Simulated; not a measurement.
# SiS₂: the change of phonon entropy and phonon heat capacity with temperature

Harmonic vibrational free energy, entropy and heat capacity at constant volume, per atom, from the force constants of a q mesh, imaginary modes left out; plane waves with PAW datasets, Gamma-centred k mesh. The results are calculated, by an electronic-structure code.

Structure of every row (space group I-42d, No. 122):
```
SiS2
1.0
     -2.8266     2.8266     4.3573
      2.8266    -2.8266     4.3573
      2.8266     2.8266    -4.3573
Si S
2 4
Direct
  0.75000 0.25000 0.50000
  0.00000 0.00000 0.00000
  0.66140 0.62500 0.53640
  0.08860 0.12500 0.46360
  0.87500 0.33860 0.96360
  0.37500 0.91140 0.03640
```

Settings of every row: functional PBE; dispersion none; spin none; wave cutoff 420 eV; k mesh 6x6x6; occupations fixed; smearing width 0 eV; pressure 0 GPa; phonon method linear response; q mesh 2x2x2.

Limits: coarse q mesh; phonon interpolation lacks quadrupole term; the cell comes from a prototype or a list of computed structures and needn't be the stable phase.

| row | temperature (K) | phonon entropy (kB/atom) | phonon heat capacity (kB/atom) | phonon free energy (meV/atom) |
| --- | --- | --- | --- | --- |
| 1 | 200 | 2.007 | 2.068 | 38.7 |
| 2 | 300 | 2.933 | 2.48 | 17.3 |
| 3 | 400 | 3.677 | 2.679 | -11.3 |
| 4 | 500 | 4.288 | 2.785 | -45.7 |
| 5 | 600 | ? | ? | ? |
| 6 | 700 | 5.243 | 2.886 | -128.2 |
| 7 | 800 | 5.63 | 2.911 | -175.1 |
| 8 | 900 | 5.974 | 2.93 | -225.1 |
| 9 | 1000 | 6.284 | 2.943 | -278 |

Question: what phonon entropy and phonon heat capacity should row 5 give?

Worked fit of phonon entropy. Entropy rises as the heat capacity times the change of ln T, so take t = ln(T / 300 K). The shown rows have t = -0.4055, 0, 0.2877, 0.5108, 0.8473, 0.9808, 1.0986, 1.204. Least squares give phonon entropy = 2.9529 + 2.46535 × t + 0.26009 × t² kB/atom; a straight line predicts inner rows, each left out in turn, worse (root mean square 0.062 against 0.016 kB/atom). The rows lie off it by 0.011, -0.020, -0.007, 0.008, 0.014, 0.009, -0.001, -0.014 (root mean square 0.012 kB/atom), a smooth pattern that one more power would take up: the form is only approximate. The slope at t = 0, 2.47 kB/atom, estimates the heat capacity at 300 K. The withheld row has t = 0.6931, so the fit gives 2.9529 + 2.46535 × (0.6931) + 0.26009 × (0.6931)² = 4.787 kB/atom.

The calculation gave 4.801 kB/atom. The fit lies 0.014 kB/atom (0.33 % of the column's range) below it; its largest miss of a shown row is 0.020 kB/atom.

Worked fit of phonon heat capacity. At high temperature a harmonic heat capacity falls short of its limit by a term in 1/T², so take t = (100 K / T)². The shown rows have t = 0.25, 0.11111, 0.0625, 0.04, 0.02041, 0.01562, 0.01235, 0.01. Least squares give phonon heat capacity = 2.9944 − 5.4288 × t + 6.9 × t² kB/atom; a straight line predicts inner rows, each left out in turn, worse (root mean square 0.041 against 0.0048 kB/atom). The rows lie off it by 0.000, 0.004, -0.003, -0.003, 0.000, 0.000, 0.002, 0.002, a smooth pattern that one more power would take up: the form is only approximate. The constant, 2.9944 kB/atom, is to be held against the harmonic limit of 3 k_B an atom. The withheld row has t = 0.02778, so the fit gives 2.9944 − 5.4288 × (0.02778) + 6.9 × (0.02778)² = 2.849 kB/atom.

The calculation gave 2.847 kB/atom. The fit lies 0.002 kB/atom (0.23 % of the column's range) above it; its largest miss of a shown row is 0.004 kB/atom.

The other values of row 5: phonon free energy -84.9 meV/atom.

Timing: the PBE phonon run behind this needed 13 min of wall time on one thread of Arm Neoverse V2, with a peak memory of 1.6 GiB. Launch command: `dft run input.yaml --threads 1 --pin off --max-ram 2560MiB --backend cpu --events-out ev --progress --plain --runs-dir out`. The host was shared with other jobs. The program was a development build.
